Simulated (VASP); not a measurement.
# CsH in VASP: one cell, several levels of theory

CsH (CsCl type), under +1.9 % strain along [111] alone is computed at one geometry. Runs: PBE, r2SCAN. The results are then set beside those of the unnamed code for the same cell. This is a trial cell built on a prototype, not taken from a measured structure, and it needn't be the compound's ground state.

The runs shown are made with VASP 6.6.1. PAW datasets, plane waves. The structure was generated, not taken from experiment, and needn't be the ground state; spin polarisation is off.

## Step 1: The cell

The cell comes from an earlier relaxation with r2SCAN in another program, then strained, with the atoms relaxed again.

Space group R-3m (No. 166), trigonal; conventional cell a = 5.393 Å, c = 6.733 Å, 28.26 Å³ an atom. Near Cs stand 8 H at 3.31–3.37 Å; near H stand 8 Cs at 3.31–3.37 Å.

Structure file:

Space group R-3m:H (No. 166). a = 5.393 Å, b = 5.393 Å, c = 6.733 Å, α = 90.00°, β = 90.00°, γ = 120.00°
| atom | site | symmetry | x | y | z |
| --- | --- | --- | --- | --- | --- |
| Cs | 3a | -3m | 0.0000 | 0.0000 | 0.0000 |
| H | 3b | -3m | 0.3333 | 0.6667 | 0.1667 |

## Step 2: PBE at this geometry

INCAR reads:

```
ENCUT = 520.000000
SIGMA = 0.020000
EDIFF = 1.00e-07
GGA = PE
PREC = Accurate
IBRION = -1
ISIF = 2
ISMEAR = -1
NBANDS = 12
NELM = 120
NSW = 0
LASPH = .TRUE.
LCHARG = .FALSE.
LWAVE = .FALSE.
LREAL = .FALSE.
```

KPOINTS reads:

```
KPOINTS created by Atomic Simulation Environment
0
Gamma
6 6 6
0 0 0
```

KPOINTS_OPT reads:

```
special points
5
Reciprocal
0.0000000000 0.0000000000 0.0000000000 1
0.0000000000 0.5000000000 0.0000000000 1
0.5000000000 0.5000000000 0.0000000000 1
0.5000000000 0.5000000000 0.5000000000 1
0.0000000000 0.0000000000 0.5000000000 1
```

POSCAR reads:

```
Cs H
 1.0000000000000000
     3.8378749865000001    0.0247850844000000    0.0247850844000000
     0.0247850844000000    3.8378749865000001    0.0247850844000000
     0.0247850844000000    0.0247850844000000    3.8378749865000001
 Cs  H
   1   1
Cartesian
  0.0000000000000000  0.0000000000000000  0.0000000000000000
  1.9437225776499996  1.9437225776499996  1.9437225776499998
```

Potentials: the recommended PBE PAW datasets, 10 valence electrons in the neutral cell.

Run with:

```sh
$ mpirun -np 1 vasp_std
```

Printed to the terminal (iteration lines stand in OSZICAR):

```text
POSCAR found type information on POSCAR CsH
 POSCAR found :  2 types and       2 ions
 LDA part: xc-table for (Slater+PW92), standard interpolation
 POSCAR, INCAR and KPOINTS ok, starting setup
 FFT: planning ... GRIDC
 FFT: planning ... GRID_SOFT
 FFT: planning ... GRID
 WAVECAR not read
 entering main loop
 Start KPOINTS_OPT (optional k-point list driver)
k-point batch [1-5\5]
```

OSZICAR:

```text
N       E                     dE             d eps       ncg     rms          rms(c)
DAV:   1     0.425198624766E+02    0.42520E+02   -0.41974E+03   768   0.692E+02
DAV:   2    -0.207521766264E+01   -0.44595E+02   -0.41676E+02   968   0.115E+02
DAV:   3    -0.518580623795E+01   -0.31106E+01   -0.31053E+01   928   0.325E+01
DAV:   4    -0.520672632097E+01   -0.20920E-01   -0.20918E-01   892   0.311E+00
DAV:   5    -0.520679375116E+01   -0.67430E-04   -0.67430E-04   928   0.184E-01    0.351E+00
DAV:   6    -0.457100725939E+01    0.63579E+00   -0.63597E-01   844   0.281E+00    0.143E+00
DAV:   7    -0.443510560281E+01    0.13590E+00   -0.57745E-01   848   0.266E+00    0.591E-01
DAV:   8    -0.445352380517E+01   -0.18418E-01   -0.65171E-02   820   0.965E-01    0.369E-01
DAV:   9    -0.444645265989E+01    0.70711E-02   -0.12498E-02   860   0.406E-01    0.595E-02
DAV:  10    -0.444650958078E+01   -0.56921E-04   -0.13472E-03   872   0.142E-01    0.211E-02
DAV:  11    -0.444651850662E+01   -0.89258E-05   -0.21522E-05   948   0.250E-02    0.113E-02
DAV:  12    -0.444652390015E+01   -0.53935E-05   -0.79179E-06   908   0.121E-02    0.917E-03
DAV:  13    -0.444652369671E+01    0.20344E-06   -0.42064E-06   836   0.712E-03    0.156E-03
DAV:  14    -0.444652382699E+01   -0.13028E-06   -0.17213E-07   924   0.195E-03    0.758E-04
DAV:  15    -0.444652393529E+01   -0.10830E-06   -0.40152E-08   800   0.106E-03    0.333E-04
DAV:  16    -0.444652393244E+01    0.28449E-08   -0.43231E-09   472   0.204E-04
   1 F= -.44465239E+01 E0= -.44465239E+01  d E =-.299110E-10
       N       E                     dE             ncg
DAV:   1     0.400819513333E+03   -0.14079E+04      120
DAV:   2     0.157212903827E+03   -0.24361E+03      160
DAV:   3     0.141322520388E+03   -0.15890E+02      144
DAV:   4     0.141217206580E+03   -0.10531E+00      144
DAV:   5     0.141216866643E+03   -0.33994E-03      156
DAV:   6     0.141216865415E+03   -0.12277E-05      144
DAV:   7     0.141216865410E+03   -0.52075E-08      144
```

The lines after F= are the extra pass for the points of KPOINTS_OPT, at fixed density; their E is not a total energy.

From OUTCAR:

```text
k-points           NKPTS =     32   k-points in BZ     NKDIM =     32   number of bands    NBANDS=     12

   NELECT =      10.0000    total number of electrons

   dimension x,y,z NGX =    30 NGY =   30 NGZ =   30
   dimension x,y,z NGXF=    60 NGYF=   60 NGZF=   60

  energy-cutoff  :      520.00
  volume of cell :       56.52
      direct lattice vectors                 reciprocal lattice vectors
     3.837874987  0.024785084  0.024785084     0.260582454 -0.001672049 -0.001672049
     0.024785084  3.837874987  0.024785084    -0.001672049  0.260582454 -0.001672049
     0.024785084  0.024785084  3.837874987    -0.001672049 -0.001672049  0.260582454

 k-points in reciprocal lattice and weights: KPOINTS created by Atomic Simulation Env
   0.00000000  0.00000000  0.00000000       0.005
   0.16666667  0.00000000  0.00000000       0.028
   0.33333333 -0.00000000 -0.00000000       0.028
   0.50000000  0.00000000  0.00000000       0.014
   0.16666667  0.16666667  0.00000000       0.028
   0.33333333  0.16666667  0.00000000       0.056
   0.50000000  0.16666667  0.00000000       0.056
  -0.33333333  0.16666667  0.00000000       0.056
[... 24 more k-points ...]

 E-fermi :   1.0257

 k-point     1 :       0.0000    0.0000    0.0000
  band No.  band energies     occupation
      1     -21.1972      2.00000
      2      -7.3065      2.00000
      3      -7.3065      2.00000
      4      -7.2986      2.00000
      5      -1.3174      2.00000
      6       3.9986      0.00000
      7       3.9986      0.00000
      8       7.6643      0.00000
      9       9.9261      0.00000
     10       9.9261      0.00000
     11       9.9740      0.00000
     12      10.8580      0.00000

 k-point     2 :       0.1667    0.0000    0.0000
  band No.  band energies     occupation
      1     -21.1613      2.00000
      2      -7.7272      2.00000
      3      -7.2704      2.00000
      4      -7.2655      2.00000
      5      -0.9291      2.00000
      6       4.1585      0.00000
      7       4.4291      0.00000
      8       7.1845      0.00000
      9       8.4722      0.00000
     10       8.5098      0.00000
     11      10.0320      0.00000
     12      11.5354      0.00000

 k-point     3 :       0.3333   -0.0000   -0.0000
  band No.  band energies     occupation
      1     -21.0877      2.00000
      2      -8.4412      2.00000
      3      -7.1964      2.00000
      4      -7.1923      2.00000
      5      -0.1350      2.00000
      6       3.9383      0.00000
      7       4.5348      0.00000
      8       7.1518      0.00000
      9       7.1954      0.00000
     10       8.5932      0.00000
     11      10.2402      0.00000
     12      11.0460      0.00000

 k-point     4 :       0.5000    0.0000    0.0000
  band No.  band energies     occupation
      1     -21.0500      2.00000
      2      -8.7536      2.00000
      3      -7.1585      2.00000
      4      -7.1548      2.00000
      5       0.3742      2.00000
      6       3.2550      0.00000
      7       4.7644      0.00000
      8       6.6779      0.00000
      9       6.7211      0.00000
     10      10.2787      0.00000
     11      10.3561      0.00000
     12      10.9950      0.00000

 k-point     5 :       0.1667    0.1667    0.0000
  band No.  band energies     occupation
      1     -21.1260      2.00000
      2      -7.7185      2.00000
      3      -7.6308      2.00000
      4      -7.2331      2.00000
      5      -0.6481      2.00000
      6       4.3453      0.00000
      7       4.9520      0.00000
      8       6.4606      0.00000
      9       8.3290      0.00000
     10       8.4681      0.00000
     11       9.1205      0.00000
     12      10.6121      0.00000

 k-point     6 :       0.3333    0.1667    0.0000
  band No.  band energies     occupation
      1     -21.0533      2.00000
      2      -8.3758      2.00000
      3      -7.5710      2.00000
      4      -7.1611      2.00000
      5      -0.1260      2.00000
      6       4.1231      0.00000
      7       5.2264      0.00000
      8       6.7045      0.00000
      9       7.3413      0.00000
     10       8.5662      0.00000
     11       9.1681      0.00000
     12      10.9158      0.00000

 k-point     7 :       0.5000    0.1667    0.0000
  band No.  band energies     occupation
      1     -21.0158      2.00000
      2      -8.6836      2.00000
      3      -7.5243      2.00000
      4      -7.1239      2.00000
      5       0.1530      2.00000
      6       3.7962      0.00000
      7       5.3735      0.00000
      8       6.3053      0.00000
      9       6.8792      0.00000
     10       9.3140      0.00000
     11      10.1723      0.00000
     12      11.6338      0.00000

 k-point     8 :      -0.3333    0.1667    0.0000
  band No.  band energies     occupation
      1     -21.0529      2.00000
      2      -8.3802      2.00000
      3      -7.5781      2.00000
      4      -7.1605      2.00000
      5      -0.0920      2.00000
      6       4.1236      0.00000
      7       5.2217      0.00000
      8       6.7443      0.00000
      9       7.3256      0.00000
     10       8.5404      0.00000
     11       9.1452      0.00000
     12      10.8756      0.00000

 k-point     9 :      -0.1667    0.1667    0.0000
  band No.  band energies     occupation
      1     -21.1256      2.00000
      2      -7.7247      2.00000
      3      -7.6368      2.00000
      4      -7.2325      2.00000
      5      -0.6200      2.00000
      6       4.3476      0.00000
      7       4.9340      0.00000
      8       6.5669      0.00000
      9       8.3213      0.00000
     10       8.3674      0.00000
     11       9.1277      0.00000
     12      10.5834      0.00000

 k-point    10 :       0.3333    0.3333   -0.0000
  band No.  band energies     occupation
      1     -20.9824      2.00000
      2      -8.2819      2.00000
      3      -8.1922      2.00000
      4      -7.0925      2.00000
      5      -0.2308      2.00000
      6       4.3255      0.00000
      7       6.4914      0.00000
      8       6.8326      0.00000
      9       7.5797      0.00000
     10       8.0461      0.00000
     11       8.2244      0.00000
     12      10.4192      0.00000

[... the tables of k-points 11 to 32 left out ...]

  Total        0.0719866      0.0719866      0.0719866     -0.0170707     -0.0170707     -0.0170707
  in kB        2.0405337      2.0405337      2.0405337     -0.4838873     -0.4838873     -0.4838873
  external PRESSURE =       2.0405337 kB  Pullay stress =       0.0000000 kB

 POSITION                                       TOTAL-FORCE (eV/Angst)
 -----------------------------------------------------------------------------------
      0.00000      0.00000      0.00000         0.000000     -0.000000      0.000000
      1.94372      1.94372      1.94372        -0.000000      0.000000      0.000000
 -----------------------------------------------------------------------------------
    total drift:                                0.000000     -0.000000     -0.000000

  FREE ENERGIE OF THE ION-ELECTRON SYSTEM (eV)
  ---------------------------------------------------
  free  energy   TOTEN  =        -4.4465239324 eV

  energy  without entropy=       -4.4465239324  energy(sigma->0) =       -4.44652393
```

Hardware: 1 MPI rank of Intel Xeon Platinum 8488C, shared host.

The levels at the points of KPOINTS_OPT are read from vasprun.xml.

Near the gap, in eV above the top of the last filled band v; c is the band after it:

```
point    v−1      v     c   c+1
    Γ  -7.95  -1.97  3.35  3.35
    X  -7.81  -0.28  2.60  4.11
    M  -7.68  -1.22  4.37  6.22
    R  -8.88   0.00  2.65  2.77
```

The PBE gap is 2.60 eV and indirect (R to X), with 2.65 eV as the least direct one. The pressure is 0.20 GPa; the forces vanish within 0.01 eV/Å.

[end of part 1 of 2]

Wall time of the runs with 2 atoms in the input: PBE single point, 22 s; r2SCAN single point, 76 s. They ran on one MPI rank of Intel Xeon Platinum 8488C. This isn't a like-for-like benchmark. The machines were shared with other jobs.
